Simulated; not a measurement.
Theory: DFT PBE, scalar-relativistic, plane waves, PAW. Settings: cutoff 420 eV, Γ-centred meshes spaced at most about 0.3 Å⁻¹, and about 0.25 Å⁻¹ or finer for metals (2π included), Gaussian smearing. No spin polarisation.

All energies are static (0 K, no zero-point motion).

Two relaxed structures of CuMo₇:

A.

```
Cu Mo
1.0
     4.98309    0.00000    0.00000
     0.00000    4.98309    0.00000
     0.00000    0.00000    4.98309
Cu Mo
1 7
Direct
  0.00000 0.00000 0.00000
  0.00000 0.50000 0.75169
  0.00000 0.50000 0.24831
  0.50000 0.24831 0.00000
  0.50000 0.75169 0.00000
  0.75169 0.00000 0.50000
  0.24831 0.00000 0.50000
  0.50000 0.50000 0.50000
```

B.

```
Cu Mo
1.0
     3.18679    0.00000    0.00000
     0.00000    3.18679    0.00000
     0.00000    0.00000   12.08893
Cu Mo
1 7
Direct
  0.00000 0.00000 0.00000
  0.50000 0.50000 0.88312
  0.50000 0.50000 0.11688
  0.00000 0.00000 0.23963
  0.50000 0.50000 0.37025
  0.00000 0.00000 0.50000
  0.50000 0.50000 0.62975
  0.00000 0.00000 0.76037
```

Question: Which is lower in energy, and by how much?

Answer: B is lower, by 10 meV/atom. A has space group Pm-3 (No. 200), 15.5 Å³/atom and no gap on its mesh; B has Cu and Mo ordered on bcc sites, space group P4/mmm (No. 123), 15.3 Å³/atom and no gap. Counting all near atoms (those within 1.25 times the shortest distance at each site; a plus sign parts nearer from farther groups; a slash parts the counts of unlike sites), A has Cu 12, Mo 12/2+12 and B has Cu 10+4, Mo 14/8+6. Even the lower one lies +0.13 eV/atom against the reference forms of the elements (uncorrected), so neither is stable at this level. In A, Cu has 12 Mo at 2.78 Å; around Mo on a site of symmetry mm2 lie 2 Mo at 2.47–2.51 Å, 2 Cu at 2.78 Å, 2 Mo at 2.79 Å and 8 Mo at 3.05 Å; Mo on a site of symmetry m-3 is surrounded by 12 Mo at 2.79 Å. In B, Cu has 8 Mo at 2.66 Å, 2 Mo at 2.90 Å and 4 Cu at 3.19 Å; Mo on a site of symmetry 4mm is surrounded by 4 Cu at 2.66 Å, 5 Mo at 2.70–2.83 Å and 5 Mo at 3.06–3.19 Å; Mo on a second site of symmetry 4mm has 8 Mo at 2.70–2.75 Å, 1 Cu at 2.90 Å and 5 Mo at 3.15–3.19 Å; 2 more sites not described. Both come from invented guesses. The lowest form computed isn't among them: it has Cu and Mo ordered on bcc sites, space group Cmmm (No. 65), 15.4 Å³/atom and lies 52 meV/atom below the best shown.

The k mesh leaves some 4 meV/atom of noise in the energy of each metallic cell. Cells relaxed within their symmetry can be saddle points. Some structure types and database cells were kept out of the candidates from the start, so a known form may be missing.
